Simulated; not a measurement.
Suppose BaIn₃O takes space group P4mm (No. 99), with Ba on 1b; In on 2c and 1a; O on 1a. Recipe of this trial structure of BaIn₃O: SrRuO3 type (Pm-3m) distorted into a subgroup (cell multiple 1; largest shift (Å) 0.33).

Level of theory: DFT PBE, scalar-relativistic, plane waves, PAW. Cutoff 420 eV, Γ-centred mesh, Gaussian smearing, no spin polarisation.

The zero of energy is the elements' standard structures at the same level (O₂ as a molecule); no fitted shifts are applied.

Question: Give the relaxed lattice parameters and positions.

Answer:

Space group P4mm (No. 99). a = 4.187 Å, b = 4.187 Å, c = 7.884 Å, α = 90.00°, β = 90.00°, γ = 90.00°
```json
{"atom": "Ba", "site": "1b", "symmetry": "4mm", "x": "0.5000", "y": "0.5000", "z": "0.2931"}
{"atom": "In", "site": "2c", "symmetry": "2mm.", "x": "0.5000", "y": "0.0000", "z": "0.8850"}
{"atom": "In", "site": "1a", "symmetry": "4mm", "x": "0.0000", "y": "0.0000", "z": "0.6020"}
{"atom": "O", "site": "1a", "symmetry": "4mm", "x": "0.0000", "y": "0.0000", "z": "0.3349"}
```

Around Ba lie 4 O at 2.98 Å, 8 In at 3.83–3.84 Å and 4 Ba at 4.19 Å; In on a site of symmetry 2mm is surrounded by 6 In at 2.96–3.06 Å and 2 Ba at 3.84 Å; In on a site of symmetry 4mm is surrounded by 1 O at 2.11 Å, 4 In at 3.06 Å and 4 Ba at 3.83 Å; around O lie 1 In at 2.11 Å and 4 Ba at 2.98 Å. Another local minimum with the same sites may exist.

Question: Where does its energy lie, and is it a metal?

Answer: The energy over the elements is −0.76 eV/atom and the gap on the 10×10×6 mesh of the 5-atom cell is 0 eV (a metal). A negative formation energy is needed for stability but isn't enough: competing phases decide.

The last run used Gaussian smearing of 0.10 eV. A structure relaxed within its symmetry needn't be a true minimum.

Wall times with 5 atoms in the input, where recorded: PBE single point (3 runs), 14 to 56 s each; PBE cell relaxation (2 runs), 8.4 to 8.7 min each. They ran on one thread of Arm Neoverse N1. Launch command: `dft run input.yaml --threads 1 --pin off --max-ram 2560MiB --backend cpu --events-out ev --progress --plain --runs-dir out`. Each time covers all that its run computed. The hosts were shared, so the times are rough. The program was a development build.
